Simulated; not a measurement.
**Al2O3: a short molecular-dynamics run**

What does Al2O3 do over 40 steps of 1 fs under a Langevin thermostat and barostat at 300 K and 10 GPa? The cell is a randomly packed cell of 10 atoms, taken as it stands, without a relaxation.

Program: an electronic-structure code. Level of theory: DFT LDA, plane waves, PAW, scalar-relativistic, no spin polarisation. These are calculated values, not measurements.

### Step 1. Starting point

The cell holds 10 atoms (Al4O6): a = 4.187 Å, b = 4.976 Å, c = 4.469 Å, α = 101.11°, β = 103.58°, γ = 90.83°.

Structure file:

```
Al O
1.0
     4.18451    0.14197   -0.04332
    -0.23956    4.96928    0.09604
    -0.97258   -0.99163    4.24779
Al O
4 6
Direct
  0.37951 0.29604 0.45400
  0.35262 0.86378 0.64816
  0.90836 0.10494 0.84872
  0.83727 0.60238 0.82203
  0.68836 0.71462 0.38011
  0.28540 0.41021 0.90347
  0.03840 0.57316 0.29162
  0.75376 0.01381 0.25151
  0.32141 0.92448 0.12060
  0.66347 0.36344 0.14069
```

### Step 2. The run

input.yaml

```yaml
crystal:
  lattice:
    - [4.184511, 0.141968, -0.043321]
    - [-0.239557, 4.969278, 0.096038]
    - [-0.972584, -0.991627, 4.247791]
  atoms:
    - { symbol: Al, position: [0.379508, 0.296037, 0.454005] }
    - { symbol: Al, position: [0.352622, 0.863781, 0.648163] }
    - { symbol: Al, position: [0.908363, 0.104936, 0.84872] }
    - { symbol: Al, position: [0.837265, 0.602384, 0.82203] }
    - { symbol: O, position: [0.688364, 0.714619, 0.380111] }
    - { symbol: O, position: [0.285398, 0.410213, 0.903468] }
    - { symbol: O, position: [0.038403, 0.573156, 0.291615] }
    - { symbol: O, position: [0.753764, 0.013815, 0.251508] }
    - { symbol: O, position: [0.321414, 0.924483, 0.120601] }
    - { symbol: O, position: [0.663466, 0.363435, 0.140685] }
kpoints:
  mp_grid: { grid: [4, 3, 4] }
magnetization:
  spin_polarized: false
scf:
  occupations: { method: cold, width: 0.15 }
hamiltonian:
  pseudopotentials: { kind: paw }
  xc: lda
basis:
  ecutwfc: 420
md:
  timestep: 1.0
  n_steps: 40
  ensemble: npt_langevin
  temperature: 300.0
  initial_velocities: maxwell_boltzmann
  seed: 829873
  pressure: 10.0
```

Launch:

```
dft run input.yaml --threads 2 --pin off --max-ram 2560MiB --backend cpu --events-out ev --progress --plain --runs-dir out
```

Standard output:

```text
Warning: md: disabling space-group detection — thermal motion breaks the input geometry's symmetry, so no spatial operation reduces the k-mesh or symmetrises the density; time reversal is kept, so that k and −k are solved as one point where they differ and the mesh holds both, and exact exchange and, on two spinor components, a DFT+U term hold to it where the run has them: on two components no moment then forms, and a state that bears one, which a typed moment (crystal.atoms[].spin; refused beside efield: under a hybrid functional) reaches, can lie lower, under hf by electronvolts; crystal.symmetry.detect: false (a key that needs symmetry detection or time reversal refuses this as the deck is read) with time_reversal: false beside it drops time reversal too
Warning: RAYON_NUM_THREADS=2 ignored (pool sized by the plan → 2); use --threads N
Engine: dft, aarch64-unknown-linux-gnu
Pseudopotentials: kind: paw
Pseudopotential: Al, paw, valence charge 3, recommended cutoff 420 eV (normal), Al.paw
Pseudopotential: O, paw, valence charge 6, recommended cutoff 420 eV (normal), O.paw
Functional definition: SPW92
  exchange = slater_x
  correlation = pw_c
Crystal: 10 atoms, lattice volume = 88.639 Å³
Basis set: ecut = 420 eV (smoothed over ±3.0 %; plane waves to 437.0 eV, density to 1747.9 eV), 1837 PW (Γ)
Bands: 34, of which v1, the nominal top of the filled ones, is band 24 counted from 1 (23 counted from 0)
Symmetry: 1 space group operations
k-points: 26 of 48 (time reversal used)
Non-local potential: Al, projectors of the file, l = 0: 2, l = 1: 2, l = 2: 1
Non-local potential: O, projectors of the file, l = 0: 2, l = 1: 2, l = 2: 1
PAW form: soft (Blöchl's): semilocal exchange-correlation on the pseudo side does not see the compensation charge
PAW frozen core: Al, regenerated for the run's functional, and the local potential with it (the file was generated under x = pbe(κ = 0.804, μ = 0.2195149727645171), c = pbe(β = 0.06672455060314922))
PAW frozen core: O, regenerated for the run's functional, and the local potential with it (the file was generated under x = pbe(κ = 0.804, μ = 0.2195149727645171), c = pbe(β = 0.06672455060314922))
PAW one-centre angular grid: Al, 110 points (default); XC on 64 Gauss nodes
PAW one-centre angular grid: O, 110 points (default); XC on 64 Gauss nodes
Initial density: superposition of atomic densities (neutral atoms: chi_scale 0, normalization atom), corrected by the library's trained network
Initial wavefunctions: pseudopotential atomic-orbital guess
Functional: x = slater, c = lda
SCF iter   1: F=—  HF=-5366.792352 eV  |F-HF|=—  |Δ(HF+E_count)|=         —  Δρ=2.41e-2  dr2=3.90e-1  ethr=1.77e-3  ⟨swp⟩=6.8  Hψ=4176  notcnv=0
preconditioner: auto → Kerker (q_TF=auto, 2.463 Å⁻¹)  [metal: Δε(μ)=0.052 eV  Ē_g=12.132 eV  σ=0.150 eV  W_gap=0.25  n_scr=22 (ndim 8)  ℏωp=27.3 eV  f_vac=0.000  D(μ)=3.84/eV (n_scr^D=28)]
SCF iter   2: F=—  HF=-5366.738503 eV  |F-HF|=—  |Δ(HF+E_count)|=   5.38e-2  S|Δr|=    0.00e0  Δρ=1.06e-2  dr2=9.02e-2  ethr=8.13e-4  ⟨swp⟩=1.0  Hψ=1092  notcnv=0
SCF iter   3: F=—  HF=-5366.722603 eV  |F-HF|=—  |Δ(HF+E_count)|=   1.59e-2  S|Δr|=    0.00e0  Δρ=1.71e-3  dr2=3.37e-3  ethr=1.88e-4  ⟨swp⟩=2.0  Hψ=1232  notcnv=0
SCF iter   4: F=—  HF=-5366.721781 eV  |F-HF|=—  |Δ(HF+E_count)|=   8.22e-4  S|Δr|=    0.00e0  Δρ=6.13e-4  dr2=4.02e-4  ethr=7.03e-6  ⟨swp⟩=2.0  Hψ=1331  notcnv=0
SCF iter   5: F=—  HF=-5366.721678 eV  |F-HF|=—  |Δ(HF+E_count)|=   1.04e-4  S|Δr|=    0.00e0  Δρ=1.34e-4  dr2=2.93e-5  ethr=8.37e-7  ⟨swp⟩=2.6  Hψ=1432  notcnv=0
SCF iter   6: F=—  HF=-5366.721671 eV  |F-HF|=—  |Δ(HF+E_count)|=   6.27e-6  S|Δr|=    0.00e0  Δρ=3.90e-5  dr2=1.45e-6  ethr=6.10e-8  ⟨swp⟩=2.0  Hψ=1243  notcnv=0
SCF iter   7: F=—  HF=-5366.721671 eV  |F-HF|=—  |Δ(HF+E_count)|=   4.80e-7  S|Δr|=    0.00e0  Δρ=9.55e-6  dr2=7.59e-8  ethr=3.03e-9  ⟨swp⟩=2.3  Hψ=1385  notcnv=0
SCF iter   8: F=-5366.721671 eV  HF=-5366.721671 eV  |F-HF|=3.43e-9  |Δ(HF+E_count)|=   1.39e-8  S|Δr|=    0.00e0  Δρ=2.73e-6  dr2=5.22e-9  ethr=2.08e-11  ⟨swp⟩=4.0  Hψ=2735  notcnv=0
SCF 1 converged in 8 iterations: F = -5366.721671 eV  dr2 = 5.22e-9
md step     0: t =     0.00 fs  T =   270.0 K  F+E_penalty+E_count = -5366.72167086 eV  E_kin = 0.349002 eV  conserved = -5360.95621714 eV  P_inst = 28.6497 GPa  V = 88.6386 Å³  selection 1  (8 SCF iters)
Crystal: 10 atoms, lattice volume = 88.700 Å³
Basis set: ecut = 420 eV (smoothed over ±3.0 %; plane waves to 437.0 eV, density to 1747.9 eV), 1841 PW (Γ)
Initial density: handed on by an earlier stage of this run
Initial wavefunctions: those handed on with the density
iter 1 solved again at ethr=2.28e-5 eV; its pass at ethr=3.10e-3 eV (dr2=1.10e-2 eV) is discarded
SCF iter   1: F=—  HF=-5366.853597 eV  |F-HF|=—  |Δ(HF+E_count)|=         —  Δρ=3.84e-3  dr2=1.17e-2  ethr=2.28e-5  ⟨swp⟩=1.0  Hψ=4043  notcnv=0
preconditioner: auto → Kerker (q_TF=auto, 2.463 Å⁻¹)  [metal: Δε(μ)=0.046 eV  Ē_g=12.171 eV  σ=0.150 eV  W_gap=0.20  n_scr=22 (ndim 8)  ℏωp=27.3 eV  f_vac=0.000  D(μ)=4.68/eV (n_scr^D=46)]
SCF iter   2: F=—  HF=-5366.852140 eV  |F-HF|=—  |Δ(HF+E_count)|=   1.46e-3  S|Δr|=    0.00e0  Δρ=1.44e-3  dr2=2.34e-3  ethr=2.28e-5  ⟨swp⟩=1.0  Hψ=884  notcnv=0
SCF iter   3: F=—  HF=-5366.851756 eV  |F-HF|=—  |Δ(HF+E_count)|=   3.83e-4  S|Δr|=    0.00e0  Δρ=3.21e-4  dr2=1.26e-4  ethr=4.88e-6  ⟨swp⟩=1.0  Hψ=884  notcnv=0
SCF iter   4: F=—  HF=-5366.851726 eV  |F-HF|=—  |Δ(HF+E_count)|=   3.07e-5  S|Δr|=    0.00e0  Δρ=5.75e-5  dr2=3.60e-6  ethr=2.63e-7  ⟨swp⟩=2.9  Hψ=1354  notcnv=0
SCF iter   5: F=—  HF=-5366.851725 eV  |F-HF|=—  |Δ(HF+E_count)|=   9.48e-7  S|Δr|=    0.00e0  Δρ=2.05e-5  dr2=3.73e-7  ethr=7.50e-9  ⟨swp⟩=2.1  Hψ=1349  notcnv=0
SCF iter   6: F=—  HF=-5366.851725 eV  |F-HF|=—  |Δ(HF+E_count)|=   8.35e-8  S|Δr|=    0.00e0  Δρ=6.67e-6  dr2=2.82e-8  ethr=7.76e-10  ⟨swp⟩=2.0  Hψ=1351  notcnv=0
SCF iter   7: F=-5366.851725 eV  HF=-5366.851725 eV  |F-HF|=1.57e-9  |Δ(HF+E_count)|=   5.43e-9  S|Δr|=    0.00e0  Δρ=1.48e-6  dr2=2.22e-9  ethr=2.08e-11  ⟨swp⟩=4.0  Hψ=2669  notcnv=0
SCF 2 converged in 7 iterations: F = -5366.851725 eV  dr2 = 2.22e-9
md step     1: t =     1.00 fs  T =   352.6 K  F+E_penalty+E_count = -5366.85172454 eV  E_kin = 0.455712 eV  conserved = -5360.95652041 eV  P_inst = 28.1928 GPa  V = 88.6997 Å³  selection 1  (7 SCF iters)
Crystal: 10 atoms, lattice volume = 88.874 Å³
Basis set: ecut = 420 eV (smoothed over ±3.0 %; plane waves to 437.0 eV, density to 1747.9 eV), 1845 PW (Γ)
iter 1 solved again at ethr=4.38e-5 eV; its pass at ethr=3.10e-3 eV (dr2=2.10e-2 eV) is discarded
SCF iter   1: F=—  HF=-5367.132136 eV  |F-HF|=—  |Δ(HF+E_count)|=         —  Δρ=5.09e-3  dr2=2.35e-2  ethr=4.38e-5  ⟨swp⟩=1.0  Hψ=4120  notcnv=0
preconditioner: auto → Kerker (q_TF=auto, 2.462 Å⁻¹)  [metal: Δε(μ)=0.026 eV  Ē_g=12.158 eV  σ=0.150 eV  W_gap=0.12  n_scr=22 (ndim 8)  ℏωp=27.3 eV  f_vac=0.000  D(μ)=4.66/eV (n_scr^D=42)]
SCF iter   2: F=—  HF=-5367.129008 eV  |F-HF|=—  |Δ(HF+E_count)|=   3.13e-3  S|Δr|=    0.00e0  Δρ=1.86e-3  dr2=4.61e-3  ethr=4.38e-5  ⟨swp⟩=1.0  Hψ=884  notcnv=0
SCF iter   3: F=—  HF=-5367.128191 eV  |F-HF|=—  |Δ(HF+E_count)|=   8.17e-4  S|Δr|=    0.00e0  Δρ=4.47e-4  dr2=2.58e-4  ethr=9.61e-6  ⟨swp⟩=1.0  Hψ=884  notcnv=0
SCF iter   4: F=—  HF=-5367.128126 eV  |F-HF|=—  |Δ(HF+E_count)|=   6.55e-5  S|Δr|=    0.00e0  Δρ=9.24e-5  dr2=7.23e-6  ethr=5.38e-7  ⟨swp⟩=2.9  Hψ=1373  notcnv=0
SCF iter   5: F=—  HF=-5367.128126 eV  |F-HF|=—  |Δ(HF+E_count)|=   5.39e-7  S|Δr|=    0.00e0  Δρ=3.09e-5  dr2=8.31e-7  ethr=1.51e-8  ⟨swp⟩=2.0  Hψ=1354  notcnv=0
SCF iter   6: F=—  HF=-5367.128126 eV  |F-HF|=—  |Δ(HF+E_count)|=   1.85e-7  S|Δr|=    0.00e0  Δρ=9.10e-6  dr2=4.75e-8  ethr=1.73e-9  ⟨swp⟩=2.0  Hψ=1348  notcnv=0
SCF iter   7: F=-5367.128126 eV  HF=-5367.128126 eV  |F-HF|=2.23e-9  |Δ(HF+E_count)|=   9.99e-9  S|Δr|=    0.00e0  Δρ=1.75e-6  dr2=3.32e-9  ethr=2.08e-11  ⟨swp⟩=4.0  Hψ=2740  notcnv=0
SCF 3 converged in 7 iterations: F = -5367.128126 eV  dr2 = 3.32e-9
md step     2: t =     2.00 fs  T =   522.4 K  F+E_penalty+E_count = -5367.12812621 eV  E_kin = 0.675218 eV  conserved = -5360.95701371 eV  P_inst = 27.1892 GPa  V = 88.8736 Å³  selection 1  (7 SCF iters)
[... from here on, the SCF cycles and remarks between the steps are left out ...]
md step     3: t =     3.00 fs  T =   761.5 K  F+E_penalty+E_count = -5367.53678735 eV  E_kin = 0.984321 eV  conserved = -5360.95776946 eV  P_inst = 25.6678 GPa  V = 89.1699 Å³  selection 1  (7 SCF iters)
md step     4: t =     4.00 fs  T =  1112.6 K  F+E_penalty+E_count = -5368.06586464 eV  E_kin = 1.438177 eV  conserved = -5360.95857584 eV  P_inst = 23.8014 GPa  V = 89.5769 Å³  selection 1  (7 SCF iters)
md step     5: t =     5.00 fs  T =  1513.2 K  F+E_penalty+E_count = -5368.70068511 eV  E_kin = 1.955971 eV  conserved = -5360.95939872 eV  P_inst = 21.6655 GPa  V = 90.0592 Å³  selection 1  (5 SCF iters)
md step     6: t =     6.00 fs  T =  1960.5 K  F+E_penalty+E_count = -5369.42334958 eV  E_kin = 2.534091 eV  conserved = -5360.96048202 eV  P_inst = 19.3806 GPa  V = 90.6088 Å³  selection 1  (6 SCF iters)
md step     7: t =     7.00 fs  T =  2401.8 K  F+E_penalty+E_count = -5370.20815930 eV  E_kin = 3.104599 eV  conserved = -5360.96106886 eV  P_inst = 17.0622 GPa  V = 91.1963 Å³  selection 1  (6 SCF iters)
md step     8: t =     8.00 fs  T =  3110.1 K  F+E_penalty+E_count = -5371.05519899 eV  E_kin = 4.020094 eV  conserved = -5360.96214767 eV  P_inst = 15.1934 GPa  V = 91.8254 Å³  selection 1  (6 SCF iters)
```

### Step 3. More of the same log

The log, continued:

```text
md step     9: t =     9.00 fs  T =  3731.4 K  F+E_penalty+E_count = -5371.95634848 eV  E_kin = 4.823267 eV  conserved = -5360.96291414 eV  P_inst = 13.3239 GPa  V = 92.5011 Å³  selection 1  (6 SCF iters)
md step    10: t =    10.00 fs  T =  4228.2 K  F+E_penalty+E_count = -5372.87871294 eV  E_kin = 5.465320 eV  conserved = -5360.96331015 eV  P_inst = 11.5656 GPa  V = 93.1966 Å³  selection 1  (8 SCF iters)
md step    11: t =    11.00 fs  T =  4852.8 K  F+E_penalty+E_count = -5373.81212684 eV  E_kin = 6.272678 eV  conserved = -5360.96462296 eV  P_inst = 10.3591 GPa  V = 93.9049 Å³  selection 1  (6 SCF iters)
md step    12: t =    12.00 fs  T =  5533.4 K  F+E_penalty+E_count = -5374.74679695 eV  E_kin = 7.152439 eV  conserved = -5360.96682249 eV  P_inst = 9.7061 GPa  V = 94.6136 Å³  selection 1  (7 SCF iters)
md step    13: t =    13.00 fs  T =  6137.4 K  F+E_penalty+E_count = -5375.65478452 eV  E_kin = 7.933208 eV  conserved = -5360.96880357 eV  P_inst = 9.5107 GPa  V = 95.3183 Å³  selection 1  (6 SCF iters)
md step    14: t =    14.00 fs  T =  6666.8 K  F+E_penalty+E_count = -5376.50483508 eV  E_kin = 8.617566 eV  conserved = -5360.97079708 eV  P_inst = 9.8440 GPa  V = 96.0222 Å³  selection 1  (6 SCF iters)
md step    15: t =    15.00 fs  T =  6986.4 K  F+E_penalty+E_count = -5377.26427560 eV  E_kin = 9.030593 eV  conserved = -5360.97243888 eV  P_inst = 10.5349 GPa  V = 96.7489 Å³  selection 1  (7 SCF iters)
md step    16: t =    16.00 fs  T =  7239.5 K  F+E_penalty+E_count = -5377.90433097 eV  E_kin = 9.357757 eV  conserved = -5360.97322079 eV  P_inst = 11.8008 GPa  V = 97.4945 Å³  selection 2  (10 SCF iters)
md step    17: t =    17.00 fs  T =  7457.2 K  F+E_penalty+E_count = -5378.41517939 eV  E_kin = 9.639163 eV  conserved = -5360.97310979 eV  P_inst = 13.6691 GPa  V = 98.2401 Å³  selection 2  (8 SCF iters)
md step    18: t =    18.00 fs  T =  7603.1 K  F+E_penalty+E_count = -5378.80527979 eV  E_kin = 9.827716 eV  conserved = -5360.97214486 eV  P_inst = 15.9679 GPa  V = 98.9928 Å³  selection 2  (8 SCF iters)
md step    19: t =    19.00 fs  T =  7583.8 K  F+E_penalty+E_count = -5379.09370353 eV  E_kin = 9.802764 eV  conserved = -5360.97031413 eV  P_inst = 18.3570 GPa  V = 99.7567 Å³  selection 2  (6 SCF iters)
md step    20: t =    20.00 fs  T =  7553.2 K  F+E_penalty+E_count = -5379.31149054 eV  E_kin = 9.763259 eV  conserved = -5360.96794863 eV  P_inst = 20.7789 GPa  V = 100.5427 Å³  selection 2  (9 SCF iters)
md step    21: t =    21.00 fs  T =  7512.8 K  F+E_penalty+E_count = -5379.50470528 eV  E_kin = 9.711016 eV  conserved = -5360.96459482 eV  P_inst = 22.8610 GPa  V = 101.4088 Å³  selection 2  (7 SCF iters)
md step    22: t =    22.00 fs  T =  7448.1 K  F+E_penalty+E_count = -5379.73771303 eV  E_kin = 9.627361 eV  conserved = -5360.96108251 eV  P_inst = 24.2357 GPa  V = 102.3894 Å³  selection 2  (7 SCF iters)
md step    23: t =    23.00 fs  T =  7469.4 K  F+E_penalty+E_count = -5380.06296394 eV  E_kin = 9.654930 eV  conserved = -5360.95961837 eV  P_inst = 24.8784 GPa  V = 103.4639 Å³  selection 3  (11 SCF iters)
md step    24: t =    24.00 fs  T =  7567.5 K  F+E_penalty+E_count = -5380.50797585 eV  E_kin = 9.781781 eV  conserved = -5360.96087297 eV  P_inst = 24.6428 GPa  V = 104.6429 Å³  selection 3  (9 SCF iters)
md step    25: t =    25.00 fs  T =  7578.6 K  F+E_penalty+E_count = -5381.04622458 eV  E_kin = 9.796043 eV  conserved = -5360.96456816 eV  P_inst = 23.4485 GPa  V = 105.9152 Å³  selection 3  (8 SCF iters)
md step    26: t =    26.00 fs  T =  7736.1 K  F+E_penalty+E_count = -5381.61542173 eV  E_kin = 9.999746 eV  conserved = -5360.96951236 eV  P_inst = 21.8563 GPa  V = 107.2951 Å³  selection 3  (6 SCF iters)
md step    27: t =    27.00 fs  T =  7890.8 K  F+E_penalty+E_count = -5382.15756783 eV  E_kin = 10.199611 eV  conserved = -5360.97414355 eV  P_inst = 19.8813 GPa  V = 108.8048 Å³  selection 4  (11 SCF iters)
md step    28: t =    28.00 fs  T =  7941.2 K  F+E_penalty+E_count = -5382.60489726 eV  E_kin = 10.264795 eV  conserved = -5360.97747576 eV  P_inst = 17.7061 GPa  V = 110.4201 Å³  selection 4  (9 SCF iters)
md step    29: t =    29.00 fs  T =  7808.1 K  F+E_penalty+E_count = -5382.91448972 eV  E_kin = 10.092800 eV  conserved = -5360.97894484 eV  P_inst = 15.4157 GPa  V = 112.1400 Å³  selection 4  (8 SCF iters)
md step    30: t =    30.00 fs  T =  7748.1 K  F+E_penalty+E_count = -5383.07160943 eV  E_kin = 10.015224 eV  conserved = -5360.97790952 eV  P_inst = 13.4856 GPa  V = 113.9466 Å³  selection 4  (11 SCF iters)
md step    31: t =    31.00 fs  T =  7412.5 K  F+E_penalty+E_count = -5383.08915924 eV  E_kin = 9.581402 eV  conserved = -5360.97516760 eV  P_inst = 11.6089 GPa  V = 115.8105 Å³  selection 4  (10 SCF iters)
md step    32: t =    32.00 fs  T =  7178.7 K  F+E_penalty+E_count = -5383.00827633 eV  E_kin = 9.279139 eV  conserved = -5360.97263512 eV  P_inst = 10.1241 GPa  V = 117.7347 Å³  selection 4  (12 SCF iters)
md step    33: t =    33.00 fs  T =  6906.4 K  F+E_penalty+E_count = -5382.88107946 eV  E_kin = 8.927190 eV  conserved = -5360.96840915 eV  P_inst = 8.7304 GPa  V = 119.6918 Å³  selection 5  (14 SCF iters)
md step    34: t =    34.00 fs  T =  6570.6 K  F+E_penalty+E_count = -5382.76889095 eV  E_kin = 8.493125 eV  conserved = -5360.96467384 eV  P_inst = 7.2581 GPa  V = 121.6283 Å³  selection 5  (12 SCF iters)
md step    35: t =    35.00 fs  T =  6478.8 K  F+E_penalty+E_count = -5382.72490048 eV  E_kin = 8.374517 eV  conserved = -5360.96194825 eV  P_inst = 5.9118 GPa  V = 123.5319 Å³  selection 5  (12 SCF iters)
md step    36: t =    36.00 fs  T =  6312.8 K  F+E_penalty+E_count = -5382.78423604 eV  E_kin = 8.159939 eV  conserved = -5360.96017490 eV  P_inst = 4.2653 GPa  V = 125.3973 Å³  selection 5  (9 SCF iters)
md step    37: t =    37.00 fs  T =  6380.3 K  F+E_penalty+E_count = -5382.94761090 eV  E_kin = 8.247200 eV  conserved = -5360.95974828 eV  P_inst = 2.7112 GPa  V = 127.2028 Å³  selection 6  (17 SCF iters)
md step    38: t =    38.00 fs  T =  6381.9 K  F+E_penalty+E_count = -5383.21592052 eV  E_kin = 8.249307 eV  conserved = -5360.96072741 eV  P_inst = 0.9352 GPa  V = 128.9189 Å³  selection 6  (13 SCF iters)
md step    39: t =    39.00 fs  T =  6564.2 K  F+E_penalty+E_count = -5383.57248690 eV  E_kin = 8.484845 eV  conserved = -5360.96215722 eV  P_inst = -0.7311 GPa  V = 130.5291 Å³  selection 6  (10 SCF iters)
[... 18 lines left out ...]
md step    40: t =    40.00 fs  T =  6758.0 K  F+E_penalty+E_count = -5383.98699250 eV  E_kin = 8.735330 eV  conserved = -5360.96381840 eV  P_inst = -2.3276 GPa  V = 132.0130 Å³  selection 6  (13 SCF iters)
Basis set: ecut = 420 eV, 2577 PW (Γ)
Initial wavefunctions: pseudopotential atomic-orbital guess (no wavefunctions were taken with the density)
iter 1 solved again at ethr=3.08e-7 eV; its pass at ethr=3.10e-3 eV (dr2=1.48e-4 eV) is discarded
SCF iter   1: F=—  HF=-5383.987939 eV  |F-HF|=—  |Δ(HF+E_count)|=         —  Δρ=1.35e-5  dr2=8.23e-8  ethr=3.08e-7  ⟨swp⟩=3.1  Hψ=6740  notcnv=0
eigensolver tolerance schedule: the retry pair's looser diagonalisation over-reported the residual by 1797.46 of it (diagonalisation noise at 0.22 of the residual, at the tolerance the schedule requests for it); recorded, not acted on — ethr = c·dr2/N_el stays at c = 1.0e-1
preconditioner: auto → LDOS  [metal: Δε(μ)=0.220 eV  Ē_g=12.297 eV  σ=0.150 eV  W_gap=0.40  n_scr=26 (ndim 8)  ℏωp=22.4 eV  f_vac=0.038  D(μ)=4.21/eV (n_scr^D=28)  β→1.0]
SCF iter   2: F=—  HF=-5383.987939 eV  |F-HF|=—  |Δ(HF+E_count)|=   9.40e-7  S|Δr|=    0.00e0  Δρ=6.78e-6  dr2=4.70e-8  ethr=1.71e-10  ⟨swp⟩=2.2  Hψ=1493  notcnv=0
SCF iter   3: F=-5383.987939 eV  HF=-5383.987939 eV  |F-HF|=3.05e-9  |Δ(HF+E_count)|=   1.04e-8  S|Δr|=    0.00e0  Δρ=1.83e-6  dr2=3.67e-9  ethr=2.08e-11  ⟨swp⟩=2.6  Hψ=3208  notcnv=0
SCF 42 converged in 3 iterations: F = -5383.987939 eV  dr2 = 3.67e-9
SCF converged after 3 iterations
Stability not checked: this state was not tested for a lower state beside it, because cold or Methfessel-Paxton smearing, or corrected tetrahedra, fill the levels in a way that the test cannot read (fill_not_monotonic; see scf.lower_state_search)
Free energy (F): -5383.987939 eV
Harris-Foulkes:  -5383.987939 eV  (|F-HF|=3.05e-9)
Internal energy: -5384.011205 eV  (E = F + TS)
E sigma→0 (E₀):  -5383.995694 eV
Entropy (-TS):   0.023266 eV (2.327 meV/atom)
Fermi energy:    3.976767 eV
Step filling:    the computed levels leave a gap of 0.0208 eV = 0.1 smearing widths at the electron count; against every level under it full and every level over it empty, smearing changes F+E_penalty+E_count by +12.155 meV and its σ→0 estimate by +4.400 meV
--- Per-component energies (eV) ---
  E_band       = -135.053525
  E_kinetic    = 1136.543371
  E_local      = -2831.104813  (includes V_loc(G=0)·N_el)
  E_nonlocal   = 339.829549
  E_hartree    = 1063.537816
  E_xc         = -589.179265
  E_vxc        = -672.657359  (∫ρ·V_xc dr)
  E_paw        = -2654.057720  (= ΣΔE_a)
  E_vpaw       = -234.752397  (= ΣTr[D̂ρ^β])
  E_aug_tail   = 0.014830  (compensation charges beyond the density's cutoff)
  E_ewald      = -1850.399367
  E_core_change = 0.804395  (= ΣΔE_core)
  E_smearing   = 0.023266  (= −TS)
  E_closure    = 0.000000  (closes the sum)
  Σ components = -5383.987939   (vs F -5383.987939, Δ=0.00e0)
--- Forces (eV/Å), atoms counted from 1 ---
  atom   1  Al    -2.44049278     0.37959561     0.73138366
  atom   2  Al     3.35505479     0.67844615    -3.91356761
  atom   3  Al     1.03847466    -4.06835675    -1.76515589
  atom   4  Al     0.62016412    -0.12076411    -1.81141993
  atom   5  O     -5.03105189    -0.30171159    -0.45591884
  atom   6  O     -0.55138050     2.93290819     3.83029336
  atom   7  O      0.72814433     0.20624751    -2.54002192
  atom   8  O      4.76096717    -2.19993567    -2.11315643
  atom   9  O     -0.04451017    -0.06556099     6.53646074
  atom  10  O     -2.43540676     2.55914136     1.50109404
  max |Σ_I F_I| component: 3.70e-5 eV/Å
--- Stress (GPa, compression-positive) ---
       -7.469590       1.586009      -4.754556
        1.586008     -15.371573       7.344028
       -4.754556       7.344027      -5.349437
  P = ⅓ Tr σ = -9.3969 GPa (-93.969 kbar)
--- MD trajectory: 40 steps, t = 0.0 → 40.0 fs ---
  final state: T = 6758.0 K   F+E_penalty+E_count = -5383.98699250 eV   E_kin = 8.735330 eV
  conserved energy: peak-to-peak 1.622e-2 eV (1.622e-3 eV/atom) at the most on one of 6 selections of grids, which stood over 15.0 fs
  cell: V = 132.0130 Å³ at the end; means of 41 rows, the approach among them: V = 104.3626 Å³, P_inst = 15.1004 GPa
  mean static stress (GPa): xx 15.7141  yy 17.8137  zz -10.1506  yz 3.3166  xz 4.1955  xy -4.0814
  the result is of one more SCF, on plane waves selected at the last cell: its energy does not rank with the rows'
```

Wall time 5 min (2 threads of Arm Neoverse N1, shared host); peak memory 0.42 GiB.

[end of part 1 of 2]
